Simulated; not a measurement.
Theory: DFT PBE, scalar-relativistic, plane waves, PAW. All cells share a 420 eV cutoff and Γ-centred k meshes spaced at most about 0.3 Å⁻¹ (2π included). No spin polarisation in the final relaxations.

All energies are static (0 K, no zero-point motion).

Two relaxed structures of AlB5As6:

1.

```
Al B As
1.0
     3.48372    0.00000    0.00000
     0.00000    3.48372    0.00000
     0.00000    0.00000   15.13745
Al B As
1 5 6
Cartesian
  0.0000 0.0000 0.0000
  0.0000 0.0000 9.9458
  1.7419 1.7419 12.3237
  1.7419 1.7419 2.8137
  0.0000 0.0000 5.1916
  1.7419 1.7419 7.5687
  1.7419 0.0000 11.1343
  0.0000 1.7419 13.4995
  1.7419 0.0000 1.6380
  0.0000 1.7419 4.0031
  1.7419 0.0000 6.3804
  0.0000 1.7419 8.7570
```

2.

```
Al B As
1.0
     5.54446   -2.48985    0.00000
     5.54446    2.48985    0.00000
    -2.20733    0.00000    6.68161
Al B As
1 5 6
Direct
  0.99559 0.00441 0.00000
  0.00750 0.99250 0.50000
  0.32996 0.32936 0.65643
  0.66535 0.66907 0.82548
  0.33093 0.33465 0.17452
  0.67064 0.67004 0.34357
  0.27817 0.72715 0.27128
  0.27285 0.72183 0.72872
  0.53501 0.09872 0.90554
  0.90128 0.46499 0.09446
  0.58795 0.07523 0.41927
  0.92477 0.41205 0.58073
```

**Question.** Which form is favoured at zero pressure, and by what margin per atom?

**Answer.** Cell 1 is lower, by 17 meV/atom. Cell 1 has Al and B ordered on zinc blende sites, space group P-4m2 (No. 115), 15.3 Å³/atom and a gap of 0.55 eV on its mesh; cell 2 has Al and B ordered on zinc blende sites, space group C2 (No. 5), 15.4 Å³/atom and a gap of 1.01 eV. Counting As atoms around Al and B (those within 1.25 times the shortest such distance or 1.15 times the sum of covalent radii), cell 1 and cell 2 both have Al 4, B 4. Both come from invented guesses.

Kohn–Sham gaps at this level usually fall short of measured ones. Cells relaxed within their symmetry can be saddle points.

Run times: of two of the runs behind this (PBE cell relaxation; inputs of 12 atoms), the shorter needed 5 min of wall time and the longer 8.2 min, on one thread of AMD EPYC (Zen 3). Launch command: `dft run input.yaml --threads 1 --pin off --max-ram 2560MiB --backend cpu --events-out ev --progress --plain --runs-dir out`. The hosts were shared, so the times are rough. The program was a development build.
